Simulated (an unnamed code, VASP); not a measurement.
## LiSe in VASP and in the unnamed code

```
CELL_PARAMETERS angstrom
3.24721 0.00000 0.00000
0.00000 3.31348 0.00000
0.00000 0.00000 31.26513
ATOMIC_POSITIONS crystal
Li 0.00000 0.00000 0.48080
Li 0.50000 0.50000 0.47873
Se 0.00000 0.50000 0.53965
Se 0.50000 0.00000 0.41988
```

Change from the starting cell: strain along x -0.020, atoms relaxed.

Alike in both runs: functional PBE; dispersion D3(BJ); k mesh 12 × 12 × 1; occupations gaussian, width 0.1 eV; no spin polarisation.

The unnamed code relaxed the structure, and its values are those at the end. VASP's run is a single point on that final structure, the one shown.

```csv
,VASP,unnamed code
version,VASP 6.6.1,unnamed code
potentials or method,"VASP PAW PBE potentials, release 64 (Li_sv, Se)","scalar-relativistic, plane waves, PAW"
plane-wave cutoff (eV),520,420
valence electrons in the cell,18,38
```

|  | VASP | unnamed code | unnamed code less VASP |
| --- | --- | --- | --- |
| gap on the k mesh at the Fermi level (eV) | none | none | - |
| rms of the force components (eV/Å) | 0.005 | 0.001 | -0.0046 |
| work function, face that differs most (eV) | 5.88 | 5.87 | -0.004 |

A gap of «none» marks a metal or a gap that the smearing closes. The two sets of potentials don't hold the same shells in valence. The unnamed code warned: «stress_scf_threshold_loose».

Cost of the runs:

|  | VASP | unnamed code |
| --- | --- | --- |
| wall time | not given | 84 s |
| run on | 1 core | 1 thread |
| processor | Intel Xeon Platinum 8488C (Sapphire Rapids) | not recorded |
| launch command | `mpirun -np 1 vasp_std > vasp.out` | `dft run input.yaml --threads 1 --pin off --max-ram 3072MiB --backend cpu --events-out ev --progress --plain --runs-dir out` |

Each time is that of a single run on a host shared with other jobs, which can slow it. The unnamed code's time covers its whole relaxation, of 4 steps. The unnamed code was a development build.
